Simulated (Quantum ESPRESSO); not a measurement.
Crystal: ScPtCl5.

```xyz
7
Lattice="4.6782 0.0000 0.0000 0.0000 4.6782 0.0000 0.0000 0.0000 7.5858" Properties=species:S:1:pos:R:3 pbc="T T T"
Sc    0.0000    0.0000    0.0000
Pt    0.0000    0.0000    3.7929
Cl    0.0000    2.3391    2.3684
Cl    0.0000    2.3391    5.2174
Cl    2.3391    0.0000    2.3684
Cl    2.3391    0.0000    5.2174
Cl    2.3391    2.3391    0.0000
```

The cell was built by a generator and needn't be a form met in nature.

Base run:

- Program: Quantum ESPRESSO 7.5
- Functional: PBE
- Potentials or basis: SSSP 1.3 efficiency PBE
- Cutoff: 816 eV
- Density cutoff: 5987 eV
- k mesh: 6 × 6 × 4
- Occupations: fermi-dirac, width 0.05 eV
- Spin: no spin polarisation

Its results: band gap on the k mesh none (metal or under the smearing width); pressure -5.9 GPa; largest force 0.605 eV/Å.

Question: The run is repeated on the same cell with these changes: functional from PBE to RPBE; potentials or basis from SSSP 1.3 efficiency PBE to GBRV 1.5 PBEsol; cutoff from 816 eV to 612 eV; density cutoff from 5987 eV to 4898 eV. What comes out?

Answer: Band gap on the k mesh none (metal or under the smearing width); pressure -3.7 GPa; largest force 0.659 eV/Å.

Caveats: the potentials were made for another functional, which shifts forces and pressure (some runs); spin-orbit coupling is left out, which moves the levels of the heavy elements (some runs).

Wall-clock times with 7 atoms in the input: PBE single point, 5 min; RPBE band structure, 7.4 min. They ran on one thread of Intel Xeon Platinum 8488C (Sapphire Rapids). This isn't a like-for-like benchmark. The hosts were shared with other jobs.
